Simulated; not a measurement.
## An added N started as a split pair with a N atom in wurtzite GaN, 97 atoms, charge +1

All numbers come from an electronic-structure code (PAW, plane waves, no spin–orbit coupling) at the single k point (¼, ¼, ¼) without its symmetry partners. The atoms were relaxed with PBEsol in a fixed cell; other functionals are single points on those atoms unless said otherwise. The valence top and gap of the host come from its small cell on a dense mesh, with the band extrema sought between the mesh points, lined up by the mean potential, PBEsol gap 1.87 eV, HSE06 gap 3.19 eV, r²SCAN gap 2.35 eV. The charge correction uses an assumed dielectric constant of 9.5.

Cell: a = 9.548 Å, b = 11.025 Å, c = 10.371 Å, α = 90.00°, β = 90.00°, γ = 90.00°.

Nearest atoms after relaxation, from the placed atom (for vacancies from the middle of the vacant sites): N at 1.27 Å, Ga at 1.94 Å, Ga at 1.95 Å, Ga at 2.66 Å, Ga at 2.71 Å, N at 2.74 Å, N at 2.84 Å, N at 2.87 Å.

Chemical potentials μ are those of reference phases of the elements at zero temperature by the same functional (the usual solids, diamond for C, grey Sn, and the molecules H2, N2, O2, F2, Cl2, Br2 and S8).

```tsv
functional	E(defect) − E(host) − Σ nμ + q·E_VBM (eV)	monopole (eV)	alignment (eV)	formation energy at E_F = VBM (eV)	moment (μB)	wall time, shared host
PBEsol	3.00	0.21	-0.02	3.19	2.0	22 s on NVIDIA H100 (relaxation)
HSE06	2.61	0.21	-0.01	2.81	2.0	2.2 min on NVIDIA H100
r²SCAN	2.98	0.21	-0.02	3.17	2.0	20 s on NVIDIA H100
```

HSE06 one-electron levels near the gap (the ten most localised at most), from the host's valence top, not corrected for the charge's images:

```
level (eV)  spin  filling  atoms sharing it  element of the atom with most weight
     -0.20    up     1.00              59.2                                spread
     -0.17  down     1.00              58.2                                spread
     -0.11    up     1.00              54.0                                spread
     -0.08  down     1.00              57.8                                spread
      0.01    up     1.00               9.2                                     N
      0.09    up     1.00               6.6                                     N
      2.94  down     0.00               4.3                                     N
      3.04  down     0.00               4.2                                     N
```

r²SCAN one-electron levels near the gap (the ten most localised at most), from the host's valence top, not corrected for the charge's images:

| level (eV) | spin | filling | atoms sharing it | element of the atom with most weight |
| --- | --- | --- | --- | --- |
| -0.17 | up | 1.00 | 58.9 | spread |
| -0.15 | down | 1.00 | 58.8 | spread |
| -0.08 | up | 1.00 | 58.0 | spread |
| -0.06 | down | 1.00 | 58.2 | spread |
| 0.16 | up | 1.00 | 5.9 | N |
| 0.26 | up | 1.00 | 5.6 | N |
| 2.01 | down | 0.00 | 4.2 | N |
| 2.11 | down | 0.00 | 4.2 | N |

PBEsol tends to spread a hole over several anions where a hybrid would trap it on one, and single points on PBEsol atoms lack that distortion.

All elements are taken at their own reference at once; growth conditions shift these energies, within the limits that competing phases set.

One k point and a cell of this size can leave errors of several tenths of an eV in such numbers.
